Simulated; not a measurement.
## Notes on LiHfSi

```
CELL_PARAMETERS angstrom
3.24876 0.00000 0.00000
-0.02806 3.24958 0.00000
0.00000 0.00000 14.54228
ATOMIC_POSITIONS crystal
Si 0.04738 0.02036 0.07349
Si 0.48857 0.49864 0.06500
Li 0.01813 0.49325 0.37238
Li 0.51425 0.96972 0.26723
Hf 0.01988 0.44650 0.19750
Hf 0.48933 0.00682 0.43915
```

Level: PBE, no spin polarisation; 420 eV; 6×6×1 Γ-centred mesh; fermi-dirac occupations (width 0.1 eV); the program, fixed geometry.

Problem. Is it stable against the elements?

Solution. 1.22 eV an atom against the elements' usual phases (free molecules for gases, crystals otherwise, with no correction for O₂ or N₂), so at this geometry it isn't bound against them. Relaxing would lower it.

Problem. Metal or insulator?

Solution. It is a metal on this mesh, though the bands barely overlap, with about 4 states/eV a cell as the mean within 0.25 eV of the Fermi level, mostly Hf d (63 %) and Si p (16 %).

Problem. Which element gives electrons and which takes them?

Solution. Bader charges in e: Li +0.74, Hf -0.93 to -0.00, Si +0.02 to +0.09. In the mean Li gives up most and Hf takes most. There is one density maximum away from the nuclei.

Problem. Which atom feels the largest force, and which way?

Solution. The largest is on Si1: 5.24 eV/Å, components (-2.29, -3.52, -3.15). It makes 139° with the line to a nearest neighbour, Si2 at 2.11 Å, pointing away from it.

Origin: a slab in vacuum, so it need not be a known compound. Caveats: the exchange-correlation potential is rough where the density is thin; the k mesh is coarse if the cell is a metal; atoms or cell far from equilibrium; stress is the mean over slab and vacuum.

Time and hardware: the run behind this (6 atoms in its input) took 95 s on 2 threads (processor not recorded). The program was a development build.
